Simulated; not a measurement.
**Structure search: one TbHgB4 candidate**

Level of theory: DFT PBE, scalar-relativistic, plane waves, PAW, and for the lanthanide a 4f-in-core norm-conserving potential. Cutoff 690 eV, Gaussian smearing, Γ-centred meshes. Cell and atoms relax first on a coarse mesh, the cell is then made exact in the group found at 0.06 to 0.08 Å, and last on a converged mesh; the steps can't lower the symmetry of their start. No spin polarisation.

The cell of TbHgB4 is invented: random cell by space group and Wyckoff sites (Immm, No. 71). Lengths were set from tabulated atomic sizes, so they are only a guess.

```cif
data_structure
_symmetry_space_group_name_H-M 'P 1'
_symmetry_Int_Tables_number 1
_cell_length_a 4.9721
_cell_length_b 4.9721
_cell_length_c 4.9721
_cell_angle_alpha 121.072
_cell_angle_beta 115.106
_cell_angle_gamma 93.416
_cell_volume 88.97
loop_
_atom_site_label
_atom_site_type_symbol
_atom_site_fract_x
_atom_site_fract_y
_atom_site_fract_z
_atom_site_occupancy
Tb1 Tb 0.50000 0.00000 0.50000 1
B1 B 0.77555 0.59461 0.81906 1
B2 B 0.77555 0.95650 0.18094 1
B3 B 0.22445 0.40539 0.18094 1
B4 B 0.22445 0.04350 0.81906 1
Hg1 Hg 0.50000 0.50000 0.00000 1
```

Energies over the elements count from the elements' standard structures at the same level, with no fitted energy shifts. The references include crystalline Hg.

Question: Which structure results?

Answer: The symmetry stays Immm (No. 71). The volume per atom shrinks by 14.5 %, from 14.8 to 12.7 Å³. The shortest distance stays 1.77 Å (B–B). The end is written in a standard setting, so origin, axes and order of atoms can differ from the start's. Conventional cell: a = 3.173 Å, b = 5.802 Å, c = 8.261 Å. Tb is surrounded by 12 B at 2.79 Å, 2 Hg at 2.90 Å and 2 Tb at 3.17 Å; around B lie 2 B at 1.77 Å, 1 B at 2.13 Å, 1 Hg at 2.35 Å and 3 Tb at 2.79 Å; Hg has 4 B at 2.35 Å and 2 Tb at 2.90 Å.

```
CELL_PARAMETERS angstrom
-1.58628 2.90104 4.13042
1.58628 -2.90104 4.13042
1.58628 2.90104 -4.13042
ATOMIC_POSITIONS crystal
Tb 0.00000 0.50000 0.50000
B 0.57087 0.75414 0.81673
B 0.93741 0.75414 0.18327
B 0.42913 0.24586 0.18327
B 0.06259 0.24586 0.81673
Hg 0.50000 0.50000 0.00000
```

Question: How does it come out in energy, and is it a metal?

Answer: The formation energy is +0.10 eV/atom. The gap on the 12×12×12 mesh of the 6-atom cell is 0 eV (a metal).

The separate elements lie lower, so it is unstable against them.

The last run used Gaussian smearing of 0.10 eV. Spin–orbit coupling, which can matter for Hg, is left out. Symmetry constrained the relaxation, so the result can be a saddle point. Another cell of the same search, in Immm, lies 102 meV/atom lower, so this cell isn't the stable form at this level.

The lanthanide is trivalent by construction, without f bands, f moments or other valences. The reference runs of the other elements, and any phases without the lanthanide, used 420 eV, which shifts energies against them by under 10 meV/atom. The lanthanide's reference is the lowest of its hcp, dhcp and fcc cells.

Time and hardware: 3 of the runs behind this (PBE cell relaxation; inputs of 6 atoms) needed 46 s to 4.4 min of wall time each, on one thread of AMD EPYC 9R45 (Zen 5). Launch command: `dft run input.yaml --threads 1 --pin off --max-ram 2816MiB --backend cpu --events-out ev --progress --plain --runs-dir out`. The hosts were shared with other jobs. The program was a development build.
